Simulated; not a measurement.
Input

```yaml
crystal:
  lattice:
    - [4.8916215679, 0.0, 0.0]
    - [0.0, 4.8916215679, 0.0]
    - [0.0, 0.0, 4.8916215679]
  atoms:
    - { symbol: Ir, position: [0.0, 0.0, 1.0] }
    - { symbol: Ir, position: [0.5, 0.5, 0.5] }
    - { symbol: Ir, position: [0.25, 0.0, 0.5] }
    - { symbol: Ir, position: [0.75, 0.0, 0.5] }
    - { symbol: Ir, position: [0.5, 0.25, 1.0] }
    - { symbol: Ir, position: [0.5, 0.75, 1.0] }
    - { symbol: Ir, position: [1.0, 0.5, 0.25] }
    - { symbol: Ir, position: [1.0, 0.5, 0.75] }
hamiltonian:
  xc: pbesol
  pseudopotentials:
    kind: paw
    paw:
      Ir: "pseudopotentials/Ir.paw"
basis:
  ecutwfc: 420
  fft_grid_basis: typed
kpoints:
  mp_grid: { grid: [7, 7, 7], shift: [0, 0, 0] }
magnetization:
  spin_polarized: false
scf:
  occupations: { method: fermi_dirac, width: 0.1 }
```

Terminal output

```
Warning: the record states the generating functional pbe (its physics header spells it `PBE`), which answers neither for hamiltonian.xc's functional nor for the pbesol family's — results may be inconsistent (PPs are generated against a specific XC)
Engine: dft, aarch64-unknown-linux-gnu
Pseudopotentials: kind: paw
Pseudopotential: Ir, paw, valence charge 17, recommended cutoff 420 eV (normal) 
Functional definition: PBEsol
  exchange = pbesol_x
  correlation = pbesol_c
Crystal: 8 atoms, lattice volume = 117.047 Å³
Basis set: ecut = 420 eV, 2301 PW (Γ)
Bands: 82, of which v1, the nominal top of the filled ones, is band 68 counted from 1 (67 counted from 0)
Symmetry: 48 space group operations
Space group: Pm-3n (ITA 223), of the structure as read, at distance tolerance 4.9e-5 Å
k-points: 20 of 343
Non-local potential: Ir, projectors of the file, l = 0: 3, l = 1: 2, l = 2: 2, l = 3: 1
PAW form: soft (Blöchl's): semilocal exchange-correlation on the pseudo side does not see the compensation charge
PAW frozen core: Ir, regenerated for the run's functional, and the local potential with it (the file was generated under x = pbe(κ = 0.804, μ = 0.2195149727645171), c = pbe(β = 0.06672455060314922))
PAW one-centre angular grid: Ir, 590 points (default); XC on 64 Gauss nodes
Initial density: superposition of atomic densities (neutral atoms: chi_scale 0, normalization atom), corrected by the library's trained network
Initial wavefunctions: pseudopotential atomic-orbital guess
Functional: x = pbesol(κ = 0.804, μ = 0.12345679012345678), c = pbesol(β = 0.046)
SCF iter   1: F=—  HF=-94388.009091 eV  |F-HF|=—  |Δ(HF+E_count)|=         —  Δρ=7.86e-3  dr2=2.58e-2  ethr=1.77e-3  ⟨swp⟩=5.1  Hψ=5236  notcnv=0  defer=23
SCF iter   2: F=—  HF=-94388.009902 eV  |F-HF|=—  |Δ(HF+E_count)|=   8.12e-4  Δρ=3.99e-3  dr2=6.30e-3  ethr=1.90e-5  ⟨swp⟩=2.0  Hψ=2325  notcnv=0  defer=23
SCF iter   3: F=—  HF=-94388.009586 eV  |F-HF|=—  |Δ(HF+E_count)|=   3.17e-4  Δρ=3.76e-4  dr2=4.31e-5  ethr=4.63e-6  ⟨swp⟩=2.0  Hψ=2249  notcnv=0  defer=23
SCF iter   4: F=—  HF=-94388.009602 eV  |F-HF|=—  |Δ(HF+E_count)|=   1.61e-5  Δρ=6.35e-5  dr2=1.48e-6  ethr=3.17e-8  ⟨swp⟩=2.4  Hψ=2620  notcnv=0  defer=23
iter 5 did not close the SCF: its close was put off for the readings that it lacked (scf_convergence_deferred on its scf_iter line)
SCF iter   5: F=-94388.009602 eV  HF=-94388.009602 eV  |F-HF|=2.55e-9  |Δ(HF+E_count)|=   4.22e-7  Δρ=1.12e-5  dr2=6.12e-8  ethr=1.09e-9  ⟨swp⟩=1.1  Hψ=1603  notcnv=0  defer=23
SCF iter   6: F=-94388.009602 eV  HF=-94388.009602 eV  |F-HF|=3.78e-10  |Δ(HF+E_count)|=   1.51e-8  Δρ=1.36e-6  dr2=1.24e-9  ethr=4.50e-11  ⟨swp⟩=1.0  Hψ=4748  notcnv=0
SCF 1 converged in 6 iterations: F = -94388.009602 eV  dr2 = 1.24e-9
SCF converged after 6 iterations
Free energy (F): -94388.009602 eV
Harris-Foulkes:  -94388.009602 eV  (|F-HF|=3.78e-10)
Internal energy: -94387.651155 eV  (E = F + TS)
E sigma→0 (E₀):  -94387.830379 eV
Entropy (-TS):   -0.358447 eV (-44.806 meV/atom)
Fermi energy:    24.651126 eV
--- Per-component energies (eV) ---
  E_band       = -796.121738
  E_kinetic    = 4988.891679
  E_local      = -8948.507906  (includes V_loc(G=0)·N_el)
  E_nonlocal   = 611.494696
  E_hartree    = 3412.379389
  E_xc         = -2129.300192
  E_vxc        = -2393.918015  (∫ρ·V_xc dr)
  E_paw        = -72711.937006  (= ΣΔE_a)
  E_vpaw       = -1878.842882  (= ΣTr[D̂ρ^β])
  E_aug_tail   = 0.000410  (compensation charges beyond the density's cutoff)
  E_ewald      = -19612.794503
  E_core_change = 2.122278  (= ΣΔE_core)
  E_smearing   = -0.358447  (= −TS)
  E_closure    = -0.000000  (closes the sum)
  Σ components = -94388.009602   (vs F -94388.009602, Δ=0.00e0)
```

Launched by

```sh
dft run input.yaml --threads 4 --pin off --max-ram 8192MiB --backend cpu --events-out ev --progress --plain --runs-dir out
```

On 4 threads of Arm Neoverse V1 (shared host) this took about 2.4 s of wall time and 8.7 s of CPU time, with 0.54 GiB at the peak.
